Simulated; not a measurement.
# PC₂ under compression: one row to predict

The structure comes from a proposed guess, relaxed at this level; another structure or a mixture of phases may lie lower.

Level of theory: DFT PBE, scalar-relativistic, plane waves, PAW. Cutoff 420 eV, Γ-centred 14×14×14 mesh (6-atom cell), Gaussian smearing of 0.10 eV, no spin polarisation.

```
P C
1.0
    -1.24119    3.49989    5.95654
     1.24119   -3.49989    5.95654
     1.24119    3.49989   -5.95654
P C
2 4
Direct
  0.14264 0.14264 0.00000
  0.85736 0.85736 0.00000
  0.97441 0.76476 0.20965
  0.02559 0.23524 0.79035
  0.55511 0.76476 0.79035
  0.44489 0.23524 0.20965
```

The cell was set to several volumes, with shape and atoms relaxed at each where symmetry leaves them free. Pressure is positive in compression, and energies count from the lowest row. No row has a gap on its mesh.

```csv
row,V (Å³/atom),P (GPa),ΔE (meV/atom)
1,15.180,1.17,5.9
2,15.698,0.62,3.5
3,16.215,?,?
4,16.733,0.32,0.5
5,17.250,-0.01,0.0
6,17.768,-0.35,0.5
7,18.285,-0.48,1.8
8,18.975,-0.49,3.9
```

Task: Find B = −V·ΔP/ΔV from rows 4 and 6 and from rows 1 and 2, and from the two its slope B′ and its value B0 at zero pressure.

Result: Rows 4 and 6 give −(16.733 + 17.768)/2 × (-0.35 − (0.32))/(17.768 − 16.733) = 11.2 GPa at a mean pressure of -0.01 GPa. Rows 1 and 2 give −(15.180 + 15.698)/2 × (0.62 − (1.17))/(15.698 − 15.180) = 16.4 GPa at a mean pressure of 0.90 GPa. So B′ = (16.4 − 11.2)/(0.90 − (-0.01)) = 5.71 and B0 = 11.2 − 5.71 × (-0.01) = 11.3 GPa. A third-order Birch–Murnaghan fit to all the energies gives B0 = 7.4 GPa and B′ = -0.2.

Task: Estimate the pressure and energy of row 3.

Result: From row 5, V0 = 17.250 × (1 + (-0.01)/11.3) = 17.235 Å³/atom. Murnaghan's form P = (B0/B′)·[(V0/V)^B′ − 1] gives (11.3/5.71) × [(17.235/16.215)^5.71 − 1] = 0.82 GPa; the computed pressure is 0.59 GPa, so the estimate is off by +0.23 GPa. The work of compression from row 4, with the mean of the two pressures, gives ΔE = 0.5 + (0.82 + 0.32)/2 × (16.733 − 16.215)/160.2 × 1000 = 2.3 meV/atom (1 eV/Å³ = 160.2 GPa); the computed value is 1.8 meV/atom.

Weakly bound directions are ill-defined at this level, which has no dispersion term. All volumes keep the k mesh of the relaxed cell. A later test with randomly moved atoms ended 6 meV/atom lower on a coarse mesh, in P-1 at a loose tolerance, which is no clear verdict on its stability.

Wall-clock times with 6 atoms in the input, where recorded: PBE cell relaxation (2 runs), 58 s to 3.7 min each; PBE fixed-volume relaxation (7 runs), 3.1 to 4.6 min each. They ran on one thread of Intel Xeon Platinum 8488C (Sapphire Rapids). Launch command: `dft run input.yaml --threads 1 --pin off --max-ram 2560MiB --backend cpu --events-out ev --progress --plain --runs-dir out`. The times give a sense of scale, and aren't a controlled comparison. The hosts were shared, and the program was a development build.
